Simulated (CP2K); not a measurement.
## CsCl: one setting at a time in CP2K

Simulated with CP2K 2026.2. This is a test of settings. The cell was built from a prototype and was relaxed with r2SCAN in plane waves (unnamed code). Not every such cell is a known phase. All runs are without spin polarisation.

The symmetry is P6_3/mmc (No. 194, hexagonal); conventional cell a = 5.939 Å, c = 6.954 Å, 53.10 Å³ an atom. Cs is surrounded by 5 Cl at 3.43–3.48 Å; Cl is surrounded by 5 Cs at 3.43–3.48 Å.

The base run uses PBE in the DZVP-MOLOPT-SR basis.

```
&GLOBAL
 PROJECT run
 RUN_TYPE ENERGY_FORCE
 PRINT_LEVEL LOW
&END GLOBAL
&FORCE_EVAL
 METHOD QS
 STRESS_TENSOR ANALYTICAL
 &DFT
  BASIS_SET_FILE_NAME BASIS_MOLOPT
  POTENTIAL_FILE_NAME GTH_POTENTIALS
  &QS
   EXTRAPOLATION USE_GUESS
  &END QS
  &MGRID
   CUTOFF 350
   REL_CUTOFF 50
  &END MGRID
  &XC
   &XC_FUNCTIONAL PBE
   &END XC_FUNCTIONAL
  &END XC
  &KPOINTS
   SCHEME MONKHORST-PACK 5 5 3
   SYMMETRY F
   FULL_GRID F
  &END KPOINTS
  &SCF
   ADDED_MOS 10
   EPS_SCF 1e-6
   MAX_SCF 80
   &DIAGONALIZATION
   &END DIAGONALIZATION
   &MIXING
    METHOD BROYDEN_MIXING
    ALPHA 0.3
   &END MIXING
   &SMEAR
    METHOD FERMI_DIRAC
    ELECTRONIC_TEMPERATURE [K] 232
   &END SMEAR
   &PRINT
    &ITERATION_INFO
    &END ITERATION_INFO
   &END PRINT
  &END SCF
  &PRINT
   &BAND_STRUCTURE
    FILE_NAME bands.bs
    ADDED_MOS 6
    &KPOINT_SET
     UNITS B_VECTOR
     SPECIAL_POINT 0.00000000 0.00000000 0.00000000
     NPOINTS 0
    &END KPOINT_SET
    &KPOINT_SET
     UNITS B_VECTOR
     SPECIAL_POINT 0.50000000 0.00000000 0.00000000
     NPOINTS 0
    &END KPOINT_SET
    &KPOINT_SET
     UNITS B_VECTOR
     SPECIAL_POINT 0.33333333 0.33333333 0.00000000
     NPOINTS 0
    &END KPOINT_SET
    &KPOINT_SET
     UNITS B_VECTOR
     SPECIAL_POINT 0.00000000 0.00000000 0.50000000
     NPOINTS 0
    &END KPOINT_SET
    &KPOINT_SET
     UNITS B_VECTOR
     SPECIAL_POINT 0.50000000 0.00000000 0.50000000
     NPOINTS 0
    &END KPOINT_SET
    &KPOINT_SET
     UNITS B_VECTOR
     SPECIAL_POINT 0.33333333 0.33333333 0.50000000
     NPOINTS 0
    &END KPOINT_SET
   &END BAND_STRUCTURE
  &END PRINT
 &END DFT
 &SUBSYS
  &CELL
   A 5.93878441 0.00000000 0.00000000
   B -2.96939220 5.14313816 0.00000000
   C -0.00000000 0.00000000 6.95440678
  &END CELL
  &COORD
   SCALED
   Cs 0.33333333 0.66666667 -0.06250553
   Cs 0.66666667 0.33333333 0.43749447
   Cl 0.33333333 0.66666667 0.43750553
   Cl 0.66666667 0.33333333 0.93750553
  &END COORD
  &KIND Cs
   BASIS_SET DZVP-MOLOPT-SR-GTH
   POTENTIAL GTH-PBE
  &END KIND
  &KIND Cl
   BASIS_SET DZVP-MOLOPT-SR-GTH
   POTENTIAL GTH-PBE
  &END KIND
 &END SUBSYS
 &PRINT
  &STRESS_TENSOR
  &END STRESS_TENSOR
  &FORCES
  &END FORCES
 &END PRINT
&END FORCE_EVAL
```

Command: `cp2k.psmp -i run.inp`. It took 11 s on 2 threads of Arm Neoverse V2 (shared host), peak memory 0.41 GiB.

It converged with a gap of 4.47 eV and a pressure of 0.17 GPa (positive in compression). Pressures on CP2K's grid carry noise of some tenths of a GPa.

Each further run moved one setting: ELECTRONIC_TEMPERATURE (smearing temperature in K); CUTOFF (density grid cutoff in Ry); REL_CUTOFF (grid cutoff relative to the Gaussians, in Ry); XC_FUNCTIONAL (functional, with the PBE potentials kept); KPOINTS (Monkhorst-Pack mesh). Changes are from the base run, which isn't itself converged in every setting; energies of another Hamiltonian, functional, basis or charge aren't compared, and those at a high electronic temperature are mostly its entropy term. CP2K's gap is over the listed points.

| setting | how it ended | gap change (eV) | energy change (meV/atom) | pressure change (GPa) | time (s) |
| --- | --- | --- | --- | --- | --- |
| ELECTRONIC_TEMPERATURE = 3000 | converged | 0.00 | 0.0 | 0.00 | 11 |
| CUTOFF = 280 | converged | 0.00 | 0.0 | 0.00 | 9.3 |
| REL_CUTOFF = 80 | converged | 0.00 | 0.0 | 0.00 | 14 |
| XC_FUNCTIONAL = OLYP | converged | 0.32 | – | 1.40 | 12 |
| KPOINTS = 4x4x4 | converged | 0.00 | -0.2 | -0.01 | 11 |
| CUTOFF = 60 (poor on purpose) | converged | -0.01 | -14.8 | 0.12 | 7 |

ELECTRONIC_TEMPERATURE = 3000 changes nothing that matters here. CUTOFF = 280 changes nothing that matters here. REL_CUTOFF = 80 changes nothing that matters here. KPOINTS = 4x4x4 changes nothing that matters here.

Spin-orbit coupling is left out.
